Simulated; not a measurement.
Method: DFT PBE, scalar-relativistic, plane waves, PAW. Several structures of Ge2Sb3Se were relaxed, and the powder pattern of one of them was computed from 10° to 70° in 2θ (λ = 1.5406 Å; lines under 1 % are left out).

Cu Kα1 powder pattern (kinematic, no thermal factors).
| 2θ (°) | relative intensity |
| --- | --- |
| 16.47 | 25 |
| 17.77 | 1 |
| 22.32 | 9 |
| 27.86 | 70 |
| 29.51 | 5 |
| 31.77 | 100 |
| 33.29 | 42 |
| 35.99 | 14 |
| 40.45 | 3 |
| 43.91 | 4 |
| 45.55 | 36 |
| 46.68 | 65 |
| 48.76 | 6 |
| 50.89 | 1 |
| 51.30 | 2 |
| 54.25 | 21 |
| 56.23 | 11 |
| 57.58 | 34 |
| 61.25 | 2 |
| 62.53 | 1 |
| 62.61 | 2 |
| 65.13 | 1 |
| 66.39 | 12 |
| 68.93 | 2 |
| 69.89 | 4 |

Problem. Which structure gives it?
A.

Space group I4/mmm (No. 139). a = 5.628 Å, b = 5.628 Å, c = 10.758 Å, α = 90.00°, β = 90.00°, γ = 90.00°
```csv
atom,site,symmetry,x,y,z
Ge,4e,4mm,0.5000,0.5000,0.2335
Sb,4d,-4m2,0.0000,0.5000,0.2500
Sb,2a,4/mmm,0.0000,0.0000,0.0000
Se,2b,4/mmm,0.5000,0.5000,0.0000
```

B.

Space group P6/mmm (No. 191). a = 6.568 Å, b = 6.568 Å, c = 4.530 Å, α = 90.00°, β = 90.00°, γ = 120.00°
```csv
atom,site,symmetry,x,y,z
Ge,2c,-6m2,0.3333,0.6667,0.0000
Sb,3g,mmm,0.5000,0.0000,0.5000
Se,1b,6/mmm,0.0000,0.0000,0.5000
```

C.

Space group P-3m1 (No. 164). a = 5.116 Å, b = 5.116 Å, c = 6.340 Å, α = 90.00°, β = 90.00°, γ = 120.00°
```tsv
atom	site	symmetry	x	y	z
Ge	2d	3m.	0.3333	0.6667	0.6598
Sb	2d	3m.	0.3333	0.6667	0.2134
Sb	1a	-3m.	0.0000	0.0000	0.0000
Se	1b	-3m.	0.0000	0.0000	0.5000
```

D.

Space group P4/mmm (No. 123). a = 5.811 Å, b = 5.811 Å, c = 5.651 Å, α = 90.00°, β = 90.00°, γ = 90.00°
| atom | site | symmetry | x | y | z |
| --- | --- | --- | --- | --- | --- |
| Ge | 2e | mmm. | 0.0000 | 0.5000 | 0.5000 |
| Sb | 1d | 4/mmm | 0.5000 | 0.5000 | 0.5000 |
| Sb | 2f | mmm. | 0.0000 | 0.5000 | 0.0000 |
| Se | 1c | 4/mmm | 0.5000 | 0.5000 | 0.0000 |

Solution. A. Its strongest line, at 2θ = 31.77°, has d = λ/(2 sin θ) = 2.814 Å and is the (2 0 0) reflection of the conventional I4/mmm cell with a = 5.628 Å, c = 10.758 Å. The others have their strongest lines at 37.3° (B); 35.0° (C); 30.7° (D).

The cells needn't be stable.
